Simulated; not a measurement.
Structure: a 12-atom cell of HfSn₃O₈ built on the cubic fluorite structure (relaxed group Cmmm), at its r2SCAN minimum. Space group Cmmm (No. 65), orthorhombic; conventional cell a = 7.236 Å, b = 10.136 Å, c = 3.550 Å, 10.85 Å³ an atom. Around Hf lie 8 O at 2.18–2.21 Å; around O lie 4 Sn at 2.18–2.21 Å; around O lie 2 Hf at 2.18 Å and 2 Sn at 2.21 Å; around Sn lie 8 O at 2.18–2.21 Å; around O lie 3 Sn at 2.18–2.21 Å and 1 Hf at 2.21 Å.

```
Hf O Sn
1.0
     3.61777   -5.06811    0.00000
     3.61777    5.06811    0.00000
     0.00000    0.00000    3.54977
Hf O Sn
1 8 3
Direct
  0.00000 0.00000 0.00000
  0.37459 0.62541 0.50000
  0.12538 0.87462 0.50000
  0.87456 0.62518 0.00000
  0.62518 0.87456 0.00000
  0.37482 0.12544 0.00000
  0.12544 0.37482 0.00000
  0.87462 0.12538 0.50000
  0.62541 0.37459 0.50000
  0.50000 0.00000 0.50000
  0.00000 0.50000 0.50000
  0.50000 0.50000 0.00000
```

4 runs of the program on this cell differ in the functional (and in the settings that go with it). Levels are in eV from each run's valence top; v1 is the last filled band, c1 the first empty one.

Run A, mean stress +8.5 GPa (compression positive):
```tsv
point	v4	v3	v2	v1	c1	c2
Γ	-1.00	-0.41	-0.38	-0.08	1.07	2.99
Y	-0.55	-0.55	-0.52	-0.38	2.97	3.11
C₀	-0.95	-0.79	-0.70	-0.28	3.06	3.43
Z	-0.33	-0.32	-0.23	0.00	4.13	4.39
```

Run B, mean stress -2.0 GPa (compression positive):
```tsv
point	v4	v3	v2	v1	c1	c2
Γ	-1.13	-0.46	-0.43	-0.12	2.44	4.48
Y	-0.63	-0.60	-0.60	-0.43	4.51	4.61
C₀	-1.04	-0.86	-0.80	-0.32	4.57	4.95
Z	-0.39	-0.36	-0.33	0.00	5.77	6.04
```

Run C, mean stress 0.0 GPa (compression positive):
```tsv
point	v4	v3	v2	v1	c1	c2
Γ	-1.05	-0.43	-0.40	-0.09	1.59	3.50
Y	-0.58	-0.57	-0.55	-0.40	3.51	3.66
C₀	-0.97	-0.82	-0.74	-0.29	3.59	3.98
Z	-0.35	-0.34	-0.26	0.00	4.69	4.87
```

Run D, mean stress -2.1 GPa (compression positive):
```tsv
point	v4	v3	v2	v1	c1	c2
Γ	-1.12	-0.46	-0.43	-0.13	3.15	5.24
Y	-0.63	-0.60	-0.60	-0.43	5.26	5.37
C₀	-1.04	-0.86	-0.80	-0.32	5.32	5.71
Z	-0.38	-0.37	-0.33	0.00	6.54	6.80
```

**Question.** Match the runs to PBE, r2SCAN, HSE06, PBE0.

**Answer.** A is PBE, B is HSE06, C is r2SCAN, D is PBE0. In order of the gap: PBE 1.07, r2SCAN 1.59, HSE06 2.44, PBE0 3.15 eV. The stress vanishes for r2SCAN, which relaxed the cell.

No spin polarisation and no zero-point or thermal motion; the cell was built from a prototype and may be hypothetical.

No spin-orbit coupling is included; it can move band edges with weight on the heavy atoms by tenths of an eV.

The program warns that its thresholds are loose for a hybrid's stress.

The meshes of the hybrids are coarse, so their gaps aren't converged to the digits shown.

Wall times with 12 atoms in the input: r2SCAN single point, 7.6 s; PBE band structure, 9.8 s; r2SCAN relaxation, 15 s; PBE relaxation, 61 s; PBE0 single point, 87 s; HSE06 single point, 94 s. They ran on one NVIDIA H100 GPU, with 2 threads of AMD EPYC 7R13 (Zen 3). This isn't a like-for-like benchmark. The hosts were shared with other jobs. The program was a development build.
